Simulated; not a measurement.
# GeSi: the cell at several levels of theory, part 3 of 3

The system is a free-standing honeycomb monolayer of GeSi, a generated structure that needn't be the ground state.

Plane waves. The steps go on from the part before.

### 4 PBEsol: cell and atoms

Start: the result of step 2.

input.yaml

```yaml
crystal:
  lattice:
    - [3.9400554952, 0.0, 0.0]
    - [-1.9700277476, 3.4121881511, 0.0]
    - [0.0, 0.0, 24.6]
  atoms:
    - { symbol: Ge, position: [0.3333333333, 0.6666666667, 0.3215663917] }
    - { symbol: Si, position: [0.6666666667, 0.3333333333, 0.3451002749] }
  periodic: [true, true, false]
kpoints:
  mp_grid: { grid: [6, 6, 1] }
hamiltonian:
  xc: pbesol
scf:
  occupations: { method: fermi_dirac, width: 0.02 }
relax:
  f_tol: 0.005
  cell: {}
```

Output:

```text
Engine: dft, x86_64-unknown-linux-gnu
Pseudopotentials: kind: paw
Pseudopotential: Ge, paw, valence charge 14, recommended cutoff 420 eV (normal), Ge.paw
Pseudopotential: Si, paw, valence charge 4, recommended cutoff 420 eV (normal), Si.paw
Functional definition: PBEsol
  exchange = pbesol_x
  correlation = pbesol_c
Crystal: 2 atoms, lattice volume = 330.728 Å³
Basis set: ecut = 420 eV, 6527 PW (Γ), exchange–correlation on 54×54×360 points (8 copies of the dense FFT grid, shifted against one another)
Bands: 13, of which v1, the nominal top of the filled ones, is band 9 counted from 1 (8 counted from 0)
Symmetry: 6 space group operations
Space group: P3m1 (ITA 156), of the structure as read, at distance tolerance 6.9e-5 Å
k-points: 7 of 36 (time reversal used)
Non-local potential: Ge, projectors of the file, l = 0: 2, l = 1: 2, l = 2: 3, l = 3: 1
Non-local potential: Si, projectors of the file, l = 0: 2, l = 1: 2, l = 2: 2
PAW form: soft (Blöchl's): semilocal exchange-correlation on the pseudo side does not see the compensation charge
PAW frozen core: Ge, regenerated for the run's functional, and the local potential with it (the file was generated under x = pbe(κ = 0.804, μ = 0.2195149727645171), c = pbe(β = 0.06672455060314922))
PAW frozen core: Si, regenerated for the run's functional, and the local potential with it (the file was generated under x = pbe(κ = 0.804, μ = 0.2195149727645171), c = pbe(β = 0.06672455060314922))
PAW one-centre angular grid: Ge, 590 points (default); XC on 64 Gauss nodes
PAW one-centre angular grid: Si, 110 points (default); XC on 64 Gauss nodes
Initial density: superposition of atomic densities (neutral atoms: chi_scale 0, normalization atom), corrected by the library's trained network
Initial wavefunctions: pseudopotential atomic-orbital guess
Functional: x = pbesol(κ = 0.804, μ = 0.12345679012345678), c = pbesol(β = 0.046)
SCF iter   1: F=—  HF=-4873.624967 eV  |F-HF|=—  |Δ(HF+E_count)|=         —  Δρ=1.38e-3  dr2=1.94e-2  ethr=1.77e-3  ⟨swp⟩=10.6  Hψ=777  notcnv=0
preconditioner: auto → LDOS  [insulator: Δε(μ)=0.062 eV  Ē_g=8.467 eV  σ=0.020 eV  W_gap=0.65  n_scr=12 (ndim 8)  ℏωp=5.8 eV  f_vac=0.794  D(μ)=1.60/eV (n_scr^D=6)  ε∞_Penn≈1.5  β→1.0]
SCF iter   2: F=—  HF=-4873.623599 eV  |F-HF|=—  |Δ(HF+E_count)|=   1.37e-3  Δρ=3.30e-4  dr2=4.72e-4  ethr=1.08e-4  ⟨swp⟩=4.1  Hψ=244  notcnv=0
SCF iter   3: F=—  HF=-4873.623778 eV  |F-HF|=—  |Δ(HF+E_count)|=   1.79e-4  Δρ=1.26e-4  dr2=7.45e-5  ethr=2.62e-6  ⟨swp⟩=3.3  Hψ=213  notcnv=0
SCF iter   4: F=—  HF=-4873.623844 eV  |F-HF|=—  |Δ(HF+E_count)|=   6.58e-5  Δρ=4.58e-5  dr2=1.77e-5  ethr=4.14e-7  ⟨swp⟩=3.3  Hψ=191  notcnv=0
SCF iter   5: F=—  HF=-4873.623844 eV  |F-HF|=—  |Δ(HF+E_count)|=   6.00e-7  Δρ=2.35e-5  dr2=2.71e-6  ethr=9.82e-8  ⟨swp⟩=3.1  Hψ=184  notcnv=0
SCF iter   6: F=—  HF=-4873.623846 eV  |F-HF|=—  |Δ(HF+E_count)|=   1.35e-6  Δρ=1.44e-5  dr2=1.20e-6  ethr=1.51e-8  ⟨swp⟩=2.0  Hψ=162  notcnv=0
SCF iter   7: F=-4873.623846 eV  HF=-4873.623846 eV  |F-HF|=5.07e-8  |Δ(HF+E_count)|=   2.06e-7  Δρ=2.82e-6  dr2=3.76e-8  ethr=5.56e-10  ⟨swp⟩=5.6  Hψ=475  notcnv=0
SCF 1 converged in 7 iterations: F = -4873.623846 eV  dr2 = 3.76e-8
relax step   1: F+E_penalty+E_count = -4873.62384568 eV  Δ(F+E_penalty+E_count) = +0.000e0 eV  max|allowed force component| = 9.541e-2 eV/Å  Δτ_max = 0.0000 Å  P = -0.823 N/m  Ω = 330.728 Å³  fix = [c, alpha, beta]  reactions: c -0.000 N/m  (7 SCF iters, dr2 threshold 1.00e-7 eV, accepted)
Crystal: 2 atoms, lattice volume = 327.295 Å³
Basis set: ecut = 420 eV, 6479 PW (Γ), exchange–correlation on 54×54×360 points (8 copies of the dense FFT grid, shifted against one another)
Initial density: handed on by an earlier stage of this run
Initial wavefunctions: those handed on with the density
iter 1 solved again at ethr=2.94e-6 eV; its pass at ethr=3.10e-3 eV (dr2=5.29e-4 eV) is discarded
SCF iter   1: F=—  HF=-4873.629483 eV  |F-HF|=—  |Δ(HF+E_count)|=         —  Δρ=2.99e-4  dr2=5.70e-4  ethr=2.94e-6  ⟨swp⟩=3.0  Hψ=772  notcnv=0
preconditioner: auto → LDOS  [metal: Δε(μ)=0.017 eV  Ē_g=8.535 eV  σ=0.020 eV  W_gap=0.21  n_scr=12 (ndim 8)  ℏωp=5.8 eV  f_vac=0.789  D(μ)=2.66/eV (n_scr^D=8)  β→1.0]
SCF iter   2: F=—  HF=-4873.629264 eV  |F-HF|=—  |Δ(HF+E_count)|=   2.19e-4  Δρ=1.52e-4  dr2=1.08e-4  ethr=2.94e-6  ⟨swp⟩=3.4  Hψ=183  notcnv=0
SCF iter   3: F=—  HF=-4873.629317 eV  |F-HF|=—  |Δ(HF+E_count)|=   5.22e-5  Δρ=3.17e-5  dr2=1.16e-5  ethr=5.99e-7  ⟨swp⟩=2.7  Hψ=160  notcnv=0
SCF iter   4: F=—  HF=-4873.629317 eV  |F-HF|=—  |Δ(HF+E_count)|=   7.47e-7  Δρ=1.06e-5  dr2=8.95e-7  ethr=6.46e-8  ⟨swp⟩=2.9  Hψ=142  notcnv=0
SCF iter   5: F=-4873.629318 eV  HF=-4873.629318 eV  |F-HF|=4.17e-8  |Δ(HF+E_count)|=   3.71e-7  Δρ=2.33e-6  dr2=5.12e-8  ethr=1.11e-9  ⟨swp⟩=6.4  Hψ=377  notcnv=0
SCF 2 converged in 5 iterations: F = -4873.629318 eV  dr2 = 5.12e-8
relax step   2: F+E_penalty+E_count = -4873.62931774 eV  Δ(F+E_penalty+E_count) = -5.472e-3 eV  max|allowed force component| = 6.277e-2 eV/Å  Δτ_max = 0.0009 Å  P = -0.378 N/m  Ω = 327.295 Å³  energy of the carried Pulay correction = +7.127e-5 eV  fix = [c, alpha, beta]  reactions: c -0.000 N/m  (5 SCF iters, dr2 threshold 2.00e-7 eV, accepted)
Crystal: 2 atoms, lattice volume = 324.642 Å³
Basis set: ecut = 420 eV, 6455 PW (Γ), exchange–correlation on 54×54×360 points (8 copies of the dense FFT grid, shifted against one another)
iter 1 solved again at ethr=1.61e-6 eV; its pass at ethr=3.10e-3 eV (dr2=2.89e-4 eV) is discarded
SCF iter   1: F=—  HF=-4873.631030 eV  |F-HF|=—  |Δ(HF+E_count)|=         —  Δρ=2.67e-4  dr2=3.16e-4  ethr=1.61e-6  ⟨swp⟩=3.6  Hψ=774  notcnv=0
preconditioner: auto → LDOS  [metal: Δε(μ)=0.018 eV  Ē_g=8.585 eV  σ=0.020 eV  W_gap=0.22  n_scr=12 (ndim 8)  ℏωp=5.8 eV  f_vac=0.789  D(μ)=2.65/eV (n_scr^D=8)  β→1.0]
SCF iter   2: F=—  HF=-4873.630925 eV  |F-HF|=—  |Δ(HF+E_count)|=   1.05e-4  Δρ=1.19e-4  dr2=6.69e-5  ethr=1.61e-6  ⟨swp⟩=3.3  Hψ=192  notcnv=0
SCF iter   3: F=—  HF=-4873.630973 eV  |F-HF|=—  |Δ(HF+E_count)|=   4.75e-5  Δρ=2.53e-5  dr2=5.86e-6  ethr=3.71e-7  ⟨swp⟩=3.0  Hψ=182  notcnv=0
SCF iter   4: F=—  HF=-4873.630974 eV  |F-HF|=—  |Δ(HF+E_count)|=   6.75e-7  Δρ=9.07e-6  dr2=6.96e-7  ethr=3.26e-8  ⟨swp⟩=2.9  Hψ=166  notcnv=0
SCF iter   5: F=-4873.630974 eV  HF=-4873.630974 eV  |F-HF|=4.53e-8  |Δ(HF+E_count)|=   1.84e-7  Δρ=2.87e-6  dr2=4.95e-8  ethr=1.11e-9  ⟨swp⟩=6.9  Hψ=377  notcnv=0
SCF 3 converged in 5 iterations: F = -4873.630974 eV  dr2 = 4.95e-8
relax step   3: F+E_penalty+E_count = -4873.63097381 eV  Δ(F+E_penalty+E_count) = -1.656e-3 eV  max|allowed force component| = 7.101e-3 eV/Å  Δτ_max = 0.0057 Å  P = +0.025 N/m  Ω = 324.642 Å³  energy of the carried Pulay correction = +1.268e-4 eV  fix = [c, alpha, beta]  reactions: c +0.000 N/m  (5 SCF iters, dr2 threshold 2.00e-7 eV, accepted)
Crystal: 2 atoms, lattice volume = 324.869 Å³
iter 1 solved again at ethr=3.43e-8 eV; its pass at ethr=3.10e-3 eV (dr2=6.18e-6 eV) is discarded
SCF iter   1: F=—  HF=-4873.630943 eV  |F-HF|=—  |Δ(HF+E_count)|=         —  Δρ=3.30e-5  dr2=6.14e-6  ethr=3.43e-8  ⟨swp⟩=3.1  Hψ=754  notcnv=0
preconditioner: auto → LDOS  [metal: Δε(μ)=0.017 eV  Ē_g=8.576 eV  σ=0.020 eV  W_gap=0.20  n_scr=12 (ndim 8)  ℏωp=5.8 eV  f_vac=0.790  D(μ)=2.66/eV (n_scr^D=8)  β→1.0]
SCF iter   2: F=—  HF=-4873.630927 eV  |F-HF|=—  |Δ(HF+E_count)|=   1.56e-5  Δρ=1.30e-5  dr2=6.67e-7  ethr=3.41e-8  ⟨swp⟩=2.7  Hψ=148  notcnv=0
SCF iter   3: F=—  HF=-4873.630989 eV  |F-HF|=—  |Δ(HF+E_count)|=   6.20e-5  Δρ=3.03e-6  dr2=1.13e-7  ethr=3.70e-9  ⟨swp⟩=3.3  Hψ=148  notcnv=0
SCF iter   4: F=—  HF=-4873.630989 eV  |F-HF|=—  |Δ(HF+E_count)|=   6.84e-8  Δρ=1.35e-6  dr2=1.28e-8  ethr=6.26e-10  ⟨swp⟩=3.0  Hψ=171  notcnv=0
SCF iter   5: F=-4873.630989 eV  HF=-4873.630989 eV  |F-HF|=2.29e-9  |Δ(HF+E_count)|=   1.09e-8  Δρ=7.98e-7  dr2=2.74e-9  ethr=1.75e-11  ⟨swp⟩=6.4  Hψ=400  notcnv=0
SCF 4 converged in 5 iterations: F = -4873.630989 eV  dr2 = 2.74e-9
relax step   4: F+E_penalty+E_count = -4873.63098907 eV  Δ(F+E_penalty+E_count) = -1.526e-5 eV  max|allowed force component| = 2.074e-3 eV/Å  Δτ_max = 0.0013 Å  P = +0.003 N/m  Ω = 324.869 Å³  energy of the carried Pulay correction = +1.221e-4 eV  fix = [c, alpha, beta]  reactions: c +0.000 N/m  (5 SCF iters, dr2 threshold 3.15e-9 eV, accepted)
Initial wavefunctions: pseudopotential atomic-orbital guess (no wavefunctions were taken with the density)
iter 1 solved again at ethr=2.50e-6 eV; its pass at ethr=3.10e-3 eV (dr2=4.49e-4 eV) is discarded
SCF iter   1: F=—  HF=-4873.630829 eV  |F-HF|=—  |Δ(HF+E_count)|=         —  Δρ=4.60e-6  dr2=1.51e-8  ethr=2.50e-6  ⟨swp⟩=4.6  Hψ=1123  notcnv=0
eigensolver tolerance schedule: the retry pair's looser diagonalisation over-reported the residual by 29669.34 of it (diagonalisation noise at an unbounded share of the residual, at the tolerance the schedule requests for it); recorded, not acted on — ethr = c·dr2/N_el stays at c = 1.0e-1
preconditioner: auto → LDOS  [metal: Δε(μ)=0.017 eV  Ē_g=8.577 eV  σ=0.020 eV  W_gap=0.21  n_scr=12 (ndim 8)  ℏωp=5.8 eV  f_vac=0.789  D(μ)=2.66/eV (n_scr^D=8)  β→1.0]
SCF iter   2: F=—  HF=-4873.630883 eV  |F-HF|=—  |Δ(HF+E_count)|=   5.39e-5  Δρ=1.38e-6  dr2=6.14e-9  ethr=8.42e-11  ⟨swp⟩=5.4  Hψ=288  notcnv=0
SCF iter   3: F=—  HF=-4873.630883 eV  |F-HF|=—  |Δ(HF+E_count)|=  3.89e-10  Δρ=7.53e-7  dr2=1.68e-9  ethr=3.41e-11  ⟨swp⟩=2.0  Hψ=158  notcnv=0
SCF iter   4: F=—  HF=-4873.630883 eV  |F-HF|=—  |Δ(HF+E_count)|=  7.62e-10  Δρ=1.24e-7  dr2=8.72e-11  ethr=9.33e-12  ⟨swp⟩=2.6  Hψ=163  notcnv=0
SCF iter   5: F=—  HF=-4873.630883 eV  |F-HF|=—  |Δ(HF+E_count)|=  6.67e-10  Δρ=4.98e-8  dr2=1.80e-11  ethr=1.00e-12  ⟨swp⟩=12.3  Hψ=666  notcnv=0
SCF iter   6: F=-4873.630883 eV  HF=-4873.630883 eV  |F-HF|=3.27e-11  |Δ(HF+E_count)|=  1.65e-10  Δρ=1.53e-8  dr2=1.68e-12  ethr=1.00e-12  ⟨swp⟩=7.7  Hψ=443  notcnv=0
SCF 5 converged in 6 iterations: F = -4873.630883 eV  dr2 = 1.68e-12
relax step   5: F+E_penalty+E_count = -4873.63088337 eV  Δ(F+E_penalty+E_count) = +1.057e-4 eV  max|allowed force component| = 2.052e-3 eV/Å  Δτ_max = 0.0000 Å  P = +0.002 N/m  Ω = 324.869 Å³  fix = [c, alpha, beta]  reactions: c +0.000 N/m  stress off target by 1.85e-3 N/m on what of the cell is left free  SCF on the basis re-selected at this cell (its energy is not comparable with the rows above)  (6 SCF iters)
basis re-selected at this cell: Δ(F+E_penalty+E_count) = +1.057e-4 eV, ΔP = -0.001 N/m vs the last step (what re-selecting the basis moved, of the pressure what is left beyond the Pulay correction that the steps carried, after the strain that the cell walked since its last selection, with what the two solves' SCF thresholds leave and, on support functions, any second-order correction that the steps lacked; it is no measure of the basis error at this ecutwfc). This SCF's stress stands 1.85e-3 N/m from its target on what of the cell is left free (relax.cell.stress_2d_tol is 5.00e-2 N/m) and its largest allowed force component is 2.05e-3 eV/Å (relax.f_tol is 5.00e-3 eV/Å): within both
SCF converged after 6 iterations
Free energy (F): -4873.630883 eV
Harris-Foulkes:  -4873.630883 eV  (|F-HF|=3.27e-11)
Internal energy: -4873.627898 eV  (E = F + TS)
E sigma→0 (E₀):  -4873.629390 eV
Entropy (-TS):   -0.002986 eV (-1.493 meV/atom)
Fermi energy:    -4.585091 eV
--- Per-component energies (eV) ---
  E_band       = -366.114024
  E_kinetic    = 149.568654
  E_local      = -14816.340182  (includes V_loc(G=0)·N_el)
  E_nonlocal   = 445.998307
  E_hartree    = 7139.313137
  E_xc         = -128.008566
  E_vxc        = -109.280112  (∫ρ·V_xc dr)
  E_paw        = -2477.312014  (= ΣΔE_a)
  E_vpaw       = -314.687389  (= ΣTr[D̂ρ^β])
  E_aug_tail   = 0.000322  (compensation charges beyond the density's cutoff)
  E_ewald      = 4812.202946
  E_core_change = 0.949497  (= ΣΔE_core)
  E_smearing   = -0.002986  (= −TS)
  E_closure    = -0.000000  (closes the sum)
  Σ components = -4873.630883   (vs F -4873.630883, Δ=0.00e0)
--- Forces (eV/Å), atoms counted from 1 ---
  atom   1  Ge     0.00000000    -0.00000000     0.00205192
  atom   2  Si    -0.00000000     0.00000000    -0.00205224
  max |Σ_I F_I| component: 3.20e-7 eV/Å
--- 2D stress c σ (N/m, compression-positive) ---
        0.001854       0.000000       0.000000
       -0.000000       0.001854      -0.000000
        0.000000      -0.000000       0.000000
  P = ½ c Tr σ = 0.0019 N/m
--- Band table (eV; the first three rows and the last of 7) ---
  k-point 0: bands = ["-28.9862", "-28.9577", "-28.9577", "-28.9236", "-28.9236", "-15.9970", "-7.8898", "-5.4248", "-5.4248", "-3.3068", "-2.0856", "-1.1072", "-1.1072"]
  k-point 1: bands = ["-28.9845", "-28.9587", "-28.9575", "-28.9240", "-28.9214", "-15.6783", "-8.1012", "-7.0678", "-5.9563", "-2.4343", "-1.9527", "-0.4122", "0.0062"]
  k-point 2: bands = ["-28.9813", "-28.9607", "-28.9573", "-28.9245", "-28.9168", "-14.7682", "-10.3983", "-6.6850", "-6.5045", "-3.2164", "-2.5118", "0.0700", "1.2122"]
  k-point 6: bands = ["-28.9782", "-28.9612", "-28.9584", "-28.9211", "-28.9175", "-13.1727", "-12.2400", "-8.8663", "-4.5934", "-4.5767", "-0.3971", "1.5800", "1.9757"]
  the weakly bound empty levels are not read free of the cell's end (no_gap_told)
--- Relaxed structure (4 steps of the walk, 4 accepted, 1 SCFs on fresh bases) ---
  F+E_penalty+E_count = -4873.63088337 eV   max|allowed force component| = 2.052e-3 eV/Å   (the final SCF, on the basis selected at the relaxed cell)
  cell:  # Å, volume = 324.8695 Å³
    - [3.9050048755711875, 0.0, -9.176016823636105e-81]
    - [-1.9525024377855937, 3.38183342414674, 1.2866158606647448e-80]
    - [-5.7291074742107464e-80, 5.9680910246773456e-80, 24.6]
  atoms:
    - { symbol: Ge, position: [0.3333333333333333, 0.6666666666666666, 0.32188833397926075] }
    - { symbol: Si, position: [0.6666666666666665, 0.33333333333333326, 0.3447783326207393] }
```

Wall time 41 s (1 × NVIDIA H100 80GB HBM3 with 2 threads of AMD EPYC 7R13 (Zen 3), shared host); peak host memory 1.3 GiB.

The steps:

```
step  energy change (meV/atom)  largest force (eV/Å)  area (Å²/atom)
   1                       0.0                0.0954           6.722
   2                      -2.7                0.0628           6.652
   3                      -3.6                0.0071           6.598
   4                      -3.6                0.0021           6.603
   5                      -3.5                0.0021           6.603
```

The table lists every geometry solved, with passes on a fresh basis, whose energies don't compare exactly with the rows above.

|  | before | after | change |
| --- | --- | --- | --- |
| a (Å) | 3.940 | 3.905 | -0.89 % |
| area (Å²/atom) | 6.722 | 6.603 | -1.77 % |
| shortest distance (Å) | 2.347 | 2.324 | -1.00 % |
| thickness (Å) | 0.579 | 0.563 | -0.016 Å |

### 5 LDA: cell and atoms

The cell of step 2 is the starting point.

Changes to input.yaml since step 4:

```diff
@@ -12,3 +12,3 @@
 hamiltonian:
-  xc: pbesol
+  xc: lda
 scf:
@@ -18 +18,6 @@
   cell: {}
+output:
+  write_density: true
+  write_potential: true
+  elf: true
+  volumetric_format: npy
```

Output, cut to the lines that bear on the results:

```text
[...]
[... 3 set-up lines as earlier in the session ...]
Functional definition: SPW92
[...]
Crystal: 2 atoms, lattice volume = 330.728 Å³
Basis set: ecut = 420 eV, 6527 PW (Γ)
Bands: 13, of which v1, the nominal top of the filled ones, is band 9 counted from 1 (8 counted from 0)
[... 2 set-up lines as earlier in the session ...]
[...]
WARN: The output density's exchange-correlation potential varies sharply where the density is thin. Do not read a vacuum level from v_tot or v_xc, or from such a field of the output density. On a cell that repeats whose density bears no net charge and no dipole along the vacuum's axis use [...]
--- Relaxed structure (5 steps of the walk, 5 accepted, 1 SCFs on fresh bases) ---
  F+E_penalty+E_count = -4822.93738549 eV   max|allowed force component| = 5.747e-5 eV/Å   (the final SCF, on the basis selected at the relaxed cell)
  cell:  # Å, volume = 320.0588 Å³
    - [3.8759842907856683, -4.681748362344443e-33, -8.492339435183405e-81]
    - [-1.9379921453928342, 3.3567008604898, 1.1475810859083546e-80]
    - [-5.30224892420853e-80, 5.212173661106759e-80, 24.6]
  atoms:
    - { symbol: Ge, position: [0.33333333333333337, 0.6666666666666667, 0.3222940081317008] }
    - { symbol: Si, position: [0.6666666666666666, 0.3333333333333333, 0.3443726584682992] }
```

Wall time 55 s (1 × NVIDIA H100 80GB HBM3 with 2 threads of AMD EPYC 7R13 (Zen 3), shared host); peak host memory 1.3 GiB.

The path of the relaxation:

```
step  energy change (meV/atom)  largest force (eV/Å)  area (Å²/atom)
   1                       0.0                0.1857           6.722
   2                      -9.6                0.1235           6.595
   3                     -12.6                0.0104           6.489
   4                     -12.6                0.0058           6.503
   5                     -12.6                0.0001           6.505
   6                     -12.5                0.0001           6.505
```

The table lists every geometry solved, with passes on a fresh basis, whose energies don't compare exactly with the rows above.

|  | before | after | change |
| --- | --- | --- | --- |
| a (Å) | 3.940 | 3.876 | -1.63 % |
| area (Å²/atom) | 6.722 | 6.505 | -3.23 % |
| shortest distance (Å) | 2.347 | 2.303 | -1.90 % |
| thickness (Å) | 0.579 | 0.543 | -0.036 Å |

Density in a lattice plane of the grid's cell (edges 3.88 and 24.60 Å, at 0.333 of the third edge), which holds Si.

Ten even steps from '0' (0.00 e/Å³) to '9' (0.41 e/Å³):
```
000000
000000
000000
000000
000000
000000
000000
000000
000000
000000
000000
000121
646929
444444
000000
000000
000000
000000
000000
000000
```
Columns run along the first of these edges and rows up along the second, over one cell in 6 and 20 even steps from the bottom left corner. Atoms in the plane (fractional): Si at (0.67, 0.34).

ELF in the same plane.

Ten even steps from ' ' (0.00) to '@' (0.81):
```
            
            
            
            
            
            
            
            
            
            
      ......
==..==%%@@%%
%%==%%##**##
##++####**##
..::........
            
            
            
            
            
```
Columns run along the first of these edges and rows up along the second, over one cell in 6 and 20 even steps from the bottom left corner. Atoms in the plane (fractional): Si at (0.67, 0.34).

Both are smooth fields of the valence electrons: close to the nuclei they are not physical.

The highest ELF values outside the cores: 0.90 on the Si–Ge line, 1.0 Å from Si; 0.85 beside Si, off the lines to its neighbours, 1.1 Å from Si; 0.68 beside Ge, off the lines to its neighbours, 1.3 Å from Ge.

### 6 HSE06: cell and atoms

It starts from the cell of step 3.

input.yaml

```yaml
crystal:
  lattice:
    - [3.9097130899, 0.0, 0.0]
    - [-1.954856545, 3.3859108574, 0.0]
    - [0.0, 0.0, 24.6]
  atoms:
    - { symbol: Ge, position: [0.3333333333, 0.6666666667, 0.3228975123] }
    - { symbol: Si, position: [0.6666666667, 0.3333333333, 0.3437691543] }
  periodic: [true, true, false]
kpoints:
  mp_grid: { grid: [6, 6, 1] }
hamiltonian:
  xc: hse06
scf:
  occupations: { method: fermi_dirac, width: 0.02 }
relax:
  f_tol: 0.005
  cell: {}
```

Output, cut to the lines that bear on the results:

```text
[...]
[... 3 set-up lines as earlier in the session ...]
Functional definition: HSE06
[...]
Crystal: 2 atoms, lattice volume = 325.653 Å³
Basis set: ecut = 420 eV, 6479 PW (Γ), exchange–correlation on 54×54×360 points (8 copies of the dense FFT grid, shifted against one another)
[...]
  cell:  # Å, volume = 326.0654 Å³
    - [3.9121859633462823, 2.8885735232194477e-11, -2.8503763585792306e-129]
    - [-1.956092981698157, 3.3880524285723346, 2.333991732040358e-130]
    - [-1.7934630191034969e-128, -8.658824991285e-129, 24.6]
  atoms:
    - { symbol: Ge, position: [0.33333333333333337, 0.6666666666666666, 0.3225233699631376] }
    - { symbol: Si, position: [0.6666666666666666, 0.3333333333333333, 0.34414329663686233] }
```

Wall time 2.7 min (1 × NVIDIA H100 80GB HBM3 with 2 threads of AMD EPYC 7R13 (Zen 3), shared host); peak host memory 3 GiB.

The steps:

```
step  energy change (meV/atom)  largest force (eV/Å)  area (Å²/atom)
   1                       0.0                0.0455           6.619
   2                      -0.2                0.0256           6.622
   3                      -0.2                0.0011           6.627
   4                      -0.2                0.0011           6.627
```

The table lists every geometry solved, with passes on a fresh basis, whose energies don't compare exactly with the rows above.

```
                       before  after    change
                a (Å)   3.910  3.912   +0.06 %
       area (Å²/atom)   6.619  6.627   +0.13 %
shortest distance (Å)   2.315  2.320   +0.24 %
        thickness (Å)   0.513  0.532  +0.018 Å
```

### 7 The cells side by side

What follows sums up all 3 parts.

```
 level  a (Å)  area (Å²/atom)  SCF geometries
   PBE  3.940           6.722               7
r2SCAN  3.910           6.619               5
PBEsol  3.905           6.603               5
   LDA  3.876           6.505               6
 HSE06  3.912           6.627               4
```

From the start to the first minimum the area moved by +10.5 %. LDA gives the smallest cell and PBE the largest; they differ by 3.3 % in area, a mean of 1.7 % in length. The meshes differ: PBE 12×12×1, r2SCAN 6×6×1, PBEsol 6×6×1, LDA 6×6×1, HSE06 6×6×1.
